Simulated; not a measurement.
Computed with DFT PBE, scalar-relativistic, plane waves, PAW. All cells share a 420 eV cutoff and Γ-centred k meshes spaced at most about 0.3 Å⁻¹ (about 0.25 or finer for metals, 2π included). No spin polarisation.

These are static total energies at zero pressure.

Two relaxed structures of ReB3:

1. Space group P6_3/mmc (No. 194), hexagonal, a = 4.519 Å, c = 3.702 Å. Re is surrounded by 6 B at 2.27 Å and 6 B at 2.42 Å; around B lie 2 B at 1.81 Å, 4 B at 2.13 Å, 2 Re at 2.27 Å and 2 Re at 2.42 Å.

2. Space group Pm-3m (No. 221), cubic, a = 3.239 Å. Re has 12 B at 2.29 Å; B has 4 Re at 2.29 Å and 8 B at 2.29 Å.

Problem. Which form is favoured at zero pressure, and by what margin per atom?

Solution. Cell 1 is lower, by 0.39 eV/atom. Cell 1 has the Ni3Sn (D0_19) type, space group P6_3/mmc (No. 194), 8.2 Å³/atom and no gap on its mesh; cell 2 has the Cu3Au (L1_2) type, space group Pm-3m (No. 221), 8.5 Å³/atom and no gap. Cell 1 holds B–B units of three or more atoms (shortest 1.81 Å); in cell 2 the shortest B–B distance is 2.29 Å. The denser one is the lower, and pressure would at first widen the difference. Even the lower one lies +0.57 eV/atom against the reference forms of the elements (uncorrected), so neither is stable at this level. Both come from invented guesses. The lowest form computed isn't among them: it has space group Cm (No. 8), 9.0 Å³/atom and lies 0.65 eV/atom below the best shown.

These runs have no spin–orbit coupling, which can matter for Re. Cells relaxed within their symmetry can be saddle points. Some candidate types were left out of the draw beforehand, so a known form may be missing.
